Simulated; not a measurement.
All cells below were computed with PBE (plane-wave PAW, no spin polarisation, atoms fixed as given).

Question: Which of them gave these results: no gap, pressure -5.2 GPa, largest force 0.28 eV/Å, largest positive Bader charge +1.43 e?
A.
SnClO (420 eV, 7×7×4 mesh on the cell that ran, as a rule the primitive one, cold 0.0311 eV)
```
Cl O Sn
1.0
     3.95092    0.00000    0.00000
     0.00000    3.95092    0.00000
     0.00000    0.00000    6.69681
Cl O Sn
2 2 2
Direct
  0.00000 0.50000 0.63500
  0.50000 0.00000 0.36500
  0.00000 0.00000 0.00000
  0.50000 0.50000 0.00000
  0.00000 0.50000 0.18000
  0.50000 0.00000 0.82000
```
B.
LaAl2GaPd2 (420 eV, 4×4×4 mesh on the cell that ran, as a rule the primitive one, fermi-dirac 0.1 eV)
```
CELL_PARAMETERS angstrom
5.71632 -0.01765 0.02994
-2.87345 4.83901 0.13072
0.02298 0.12909 4.35325
ATOMIC_POSITIONS crystal
Pd 0.32908 0.65517 0.99984
Pd 0.66494 0.33596 0.00382
La 0.00620 0.99975 0.99758
Ga 0.49883 0.99370 0.49044
Al 0.50455 0.50737 0.49590
Al 0.99279 0.49992 0.49422
```
C.
TlH3 (420 eV, 8×8×8 mesh on the cell that ran, as a rule the primitive one, fermi-dirac 0.1 eV)
```cif
data_structure
_symmetry_space_group_name_H-M 'R-3c:H'
_symmetry_Int_Tables_number 167
_cell_length_a 5.0781
_cell_length_b 5.0781
_cell_length_c 13.4720
_cell_angle_alpha 90.000
_cell_angle_beta 90.000
_cell_angle_gamma 120.000
_cell_volume 300.86
loop_
_atom_site_label
_atom_site_type_symbol
_atom_site_symmetry_multiplicity
_atom_site_Wyckoff_symbol
_atom_site_fract_x
_atom_site_fract_y
_atom_site_fract_z
_atom_site_occupancy
Tl1 Tl 6 b 0.00000 0.00000 0.50000 1
H1 H 18 e 0.96133 0.66667 0.41667 1
```

Answer: B. The others gave TlH3: no gap, 3.4 GPa; SnClO: no gap, -2.4 GPa.

Origins: TlH3, a known structure type with other elements, at an estimated volume; LaAl2GaPd2, a cell with a point defect; SnClO, a known structure type with other elements, at an estimated volume. Caveats for one or more cells: the k mesh is coarse if the cell is a metal; many states at the Fermi level without spin polarisation, so a magnetic state may lie lower.

Timing: 3 timed runs behind this (inputs of 6 to 8 atoms) took 42 to 78 s of wall time each, on 1 to 2 threads (processor not recorded). The program was a development build.
